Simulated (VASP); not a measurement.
Set up this calculation in VASP 6.6.1, as the native input.

| Property | Result |
| --- | --- |
| Task | single point |
| Functional | PBEsol |
| Potentials or basis | VASP PAW PBE potentials, release 64 (Mg) |
| Cutoff | 520 eV |
| k mesh | 3 × 2 × 3 |
| Occupations | fermi-dirac, width 0.1 eV |
| Spin | no spin polarisation |
| Dipole correction | no |
| Further INCAR settings | ALGO = Normal; EDIFF = 1e-06; NBANDS = 25 |

The structure of Mg (a cell with a defect) lies in POSCAR:

```
Mg
1.0
    6.4200000000      0.0000000000      0.0000000000
   -4.8150000000      8.3398250000      0.0000000000
    0.0000000000      0.0000000000      5.2130400000
Mg
13
Direct
   -0.0083000647      0.0358348047     -0.0114288400
    0.1630962601      0.2173790217      0.4782936636
    0.0523874152      0.3635447986     -0.0107137102
    0.1972151980      0.5976771695      0.4351568375
   -0.0136931096      0.6487464665     -0.1236921259
    0.0121633432      0.8115870537      0.3190953839
    0.5343666592      0.0265451613      0.1394180747
    0.7496744863      0.2914359714      0.5142974157
    0.5105046146      0.3307126948     -0.0040868668
    0.5923638000      0.5333386492      0.4931550496
    0.5324557362      0.6909742111     -0.0045719964
    0.6851077151      0.8979627270      0.5395792091
    0.3298115493     -0.0041046425      0.6755252214
```

The cell was built by a generator and needn't be a form met in nature.

One way to write it, as run:

INCAR

```
SYSTEM = Mg
ALGO = Normal
EDIFF = 1E-6
ENCUT = 520
GGA = PS
ISIF = 2
ISMEAR = -1
LASPH = .TRUE.
LCHARG = .FALSE.
LREAL = .FALSE.
LWAVE = .FALSE.
NBANDS = 25
NELM = 100
PREC = Accurate
SIGMA = 0.1
```

KPOINTS

```
k-points
0
G
  3 2 3
  0 0 0
```

Potentials or basis: VASP PAW PBE potentials, release 64 (Mg).

The run is started by

```bash
$ cat potpaw_PBE.64/Mg/POTCAR > POTCAR
$ mpirun -np 1 vasp_std > vasp.out
```

Results of the run:

```yaml
Pressure: 3.8 GPa
Largest_force: 0.043 eV/Å
Band_gap_on_the_k_mesh: none (metal or under the smearing width)
```

Caveat: the k mesh is coarse (spacing up to 0.40 Å⁻¹), so the values aren't converged; the PAW data sets were made with another functional, which shifts forces and pressure a little.

It took 74 s on 1 thread of Intel(R) Xeon(R) Platinum 8488C (Sapphire Rapids), on a shared host, peak memory 0.36 GiB.
